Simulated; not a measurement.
This trial cell of ScTi3N3 was written down by chemical analogy (P4/mmm, No. 123). Its size is a guess.

```cif
data_structure
_symmetry_space_group_name_H-M 'P4/mmm'
_symmetry_Int_Tables_number 123
_cell_length_a 4.4000
_cell_length_b 4.4000
_cell_length_c 4.4000
_cell_angle_alpha 90.000
_cell_angle_beta 90.000
_cell_angle_gamma 90.000
_cell_volume 85.18
loop_
_atom_site_label
_atom_site_type_symbol
_atom_site_symmetry_multiplicity
_atom_site_Wyckoff_symbol
_atom_site_fract_x
_atom_site_fract_y
_atom_site_fract_z
_atom_site_occupancy
Sc1 Sc 1 a 0.00000 0.00000 0.00000 1
Ti1 Ti 1 c 0.50000 0.50000 0.00000 1
Ti2 Ti 2 e 0.00000 0.50000 0.50000 1
N1 N 2 f 0.00000 0.50000 0.00000 1
N2 N 1 d 0.50000 0.50000 0.50000 1
```

All numbers below come from DFT PBE, scalar-relativistic, plane waves, PAW. Cutoff 420 eV, Gaussian smearing, Γ-centred meshes. Cell and atoms relax first on a coarse mesh, the cell is then made exact in the group found at 0.06 to 0.08 Å, and last on a converged mesh; the steps can't lower the symmetry of their start. Collinear spin, starting moments Ti 1.0 (×3) μB; the moments died out early, so the last step has no spin.

A guess keeps its type if space group and coordination stay and the shape of the cell changes little (axis ratios within about 15 %, angles within 6°); the volume may change.

Problem. Will the relaxed cell still be of the starting type?

Solution. It keeps its type. The symmetry stays P4/mmm (No. 123). The volume per atom shrinks by 6.8 %, from 12.2 to 11.3 Å³. The shortest distance goes from 2.20 Å (Sc–N and Ti–N) to 2.09 Å (Ti–N). The ratio c/a of the conventional cell changes by a factor of 0.96. Counting neighbours within 15 % of an atom's shortest distance, the start has N 6, Sc 4, Ti 4/6 and the end N 6, Sc 4, Ti 4/6.

Energies over the elements count from the elements' standard structures at the same level (N₂ as a molecule), with no fitted energy shifts.

Problem. At what energy does it end?

Solution. −1.47 eV/atom.

The last run used an 8×8×8 mesh for its 7-atom cell and Gaussian smearing of 0.10 eV. A structure relaxed within its symmetry needn't be a true minimum. Another cell of the same search, in P4/mmm, lies 60 meV/atom lower, so this cell isn't the stable form at this level.

In counts of neighbours, a slash parts the counts of unlike sites.

Timing: 3 of the runs behind this (PBE cell relaxation; inputs of 7 atoms) took 34 s to 2.3 min of wall time each, on one thread of Arm Neoverse V1. Launch command: `dft run input.yaml --threads 1 --pin off --max-ram 2560MiB --backend cpu --events-out ev --progress --plain --runs-dir out`. The hosts were shared with other jobs. The program was a development build.
